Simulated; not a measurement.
Relaxation of KLuO₂ in the NaFeO2-type structure, step by step

The computed numbers are results of PBEsol, scalar-relativistic (no spin polarisation) in a plane-wave PAW code at 420 eV, Γ-centred 10×10×10 mesh, 0.05 eV Gaussian smearing. The datasets are the program's generated set soft_2.

The start was a prototype's sites filled with these elements, not a measured cell.

```yaml
crystal:
  lattice:
    - [1.6811697924, 0.9706238322, 6.1032878771]
    - [-1.6811697924, 0.9706238322, 6.1032878771]
    - [0.0, -1.9412476644, 6.1032878771]
  atoms:
    - { symbol: K, position: [0.5, 0.5, 0.5] }
    - { symbol: Lu, position: [0.0, 0.0, 0.0] }
    - { symbol: O, position: [0.2667, 0.2667, 0.2667] }
    - { symbol: O, position: [0.7333, 0.7333, 0.7333] }
basis:
  ecutwfc: 420
  ecutrho_ratio: 4
kpoints:
  mp_grid: { grid: [10, 10, 10] }
hamiltonian:
  xc: pbesol
scf:
  occupations: { method: gaussian, width: 0.05 }
output:
  forces: true
  stress: true
  eigenvalues: true
relax:
  f_tol: 0.01
  max_steps: 60
  cell: { stress_tol: 0.04 }
```

Launched as:
```sh
dft run input.yaml --threads 4 --pin off --max-ram 4096MiB --backend cpu --events-out ev --progress --plain --runs-dir out
```

Positions (Å) and forces (eV/Å) at the first step:

```xyz
4
Lattice="1.681 0.971 6.103 -1.681 0.971 6.103 0.000 -1.941 6.103" Properties=species:S:1:pos:R:3:forces:R:3 pbc="T T T"
K     0.000    0.000    9.155    0.000    0.000    0.000
Lu    0.000    0.000    0.000    0.000    0.000    0.000
O     0.000    0.000    4.883    0.000    0.000    1.218
O     0.000    0.000   13.427    0.000    0.000   -1.218
```

Question: Where does the relaxation end?

Answer: After 6 further evaluations the energy is 27.2 meV/atom lower and the largest force component 0.000 eV/Å; space group R-3m.
```xyz
4
Lattice="1.679 0.969 6.137 -1.679 0.969 6.137 0.000 -1.939 6.137" Properties=species:S:1:pos:R:3 pbc="T T T"
K     0.000    0.000    9.205
Lu    0.000    0.000    0.000
O     0.000    0.000    5.000
O     0.000    0.000   13.409
```

The course:

```csv
step,E − E(end) (meV/atom),largest force component (eV/Å),P (GPa),a (Å),b (Å),c (Å),accepted
1,27.23,1.218,-2.72,6.405,6.405,6.405,yes
2,29.24,1.053,-0.11,6.412,6.412,6.412,no
3,0.23,0.015,-0.24,6.440,6.440,6.440,yes
4,0.11,0.002,0.02,6.432,6.432,6.432,yes
5,0.00,0.002,0.05,6.432,6.432,6.432,yes
6,0.02,0.000,0.01,6.435,6.435,6.435,yes
7,0.00,0.000,0.01,6.435,6.435,6.435,yes
```

Late in the path the plane-wave basis is renewed for the changed cell, which shifts energy and pressure at the same geometry (Pulay error), so rows before the renewal hold an offset.

Step 3 in full:

```xyz
4
Lattice="1.680 0.970 6.140 -1.680 0.970 6.140 0.000 -1.940 6.140" Properties=species:S:1:pos:R:3:forces:R:3 pbc="T T T"
K     0.000    0.000    9.211    0.000    0.000    0.000
Lu    0.000    0.000    0.000    0.000    0.000    0.000
O     0.000    0.000    5.003    0.000    0.000    0.015
O     0.000    0.000   13.418    0.000    0.000   -0.015
```

It took about 2.9 core-minutes on a shared host.

These numbers lack spin–orbit coupling.
